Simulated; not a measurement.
# GaSiHRu: reading a single point

```
Ru H Si Ga
1.0
     3.77751    0.00000    0.00000
    -1.88876    3.27142    0.00000
     0.00000    0.00000    4.62830
Ru H Si Ga
1 1 1 1
Direct
  0.00000 0.00000 0.00000
  0.66670 0.33330 0.87590
  0.33330 0.66670 0.45550
  0.66670 0.33330 0.54230
```

Method: PBE, no spin polarisation; PAW, plane waves to 420 eV, 10×10×7 Γ-centred mesh, fermi-dirac occupations (width 0.1 eV), atoms fixed.

Problem. Which element gives electrons and which takes them?

Solution. Bader charges in e: Ga +0.10, Si +0.05, H -0.31, Ru +0.15. In the mean Ru gives up most and H takes most.

Problem. What does the stress say?

Solution. The pressure is 2.9 GPa (compression positive), so with the atoms held at these fractions the cell would first expand; the forces are large, so a full relaxation may end otherwise. The principal stresses -0.2, 4.5, 4.5 GPa differ, so its shape would change too.

Problem. What do density and ELF say about some of the short contacts?

Solution. H–Ga at 1.54 Å: least valence density 0.71 e/Å³ and ELF 0.51 there. Ru–H at 2.26 Å: least valence density 0.25 e/Å³ and ELF 0.25 there. Si–Ga at 2.22 Å is left out, since its least density falls inside a PAW sphere. These are pseudo-fields; inside the PAW spheres they differ from the all-electron ones.

Problem. Which atom feels the largest force, and which way?

Solution. The largest is on H2: 3.10 eV/Å, components (0.00, 0.00, 3.10). It makes 180° with the line to a nearest neighbour, Ga4 at 1.54 Å, pointing away from it.

Problem. Is there a gap?

Solution. It is a metal, with about 5 states/eV a cell as the mean within 0.25 eV of the Fermi level, mostly Ru d (79 %).

Problem. Is it stable against the elements?

Solution. 1.10 eV an atom against the elements' usual phases (free molecules for gases, crystals otherwise, with no correction for O₂ or N₂), so at this geometry it isn't bound against them. Relaxing would lower it.

Origin: a known structure type with other elements, at an estimated volume, so it need not be a known compound. Caveats: many states at the Fermi level without spin polarisation, so a magnetic state may lie lower; atoms or cell far from equilibrium.

The run behind this (4 atoms in its input) took 43 s on one thread (processor not recorded). The program was a development build.
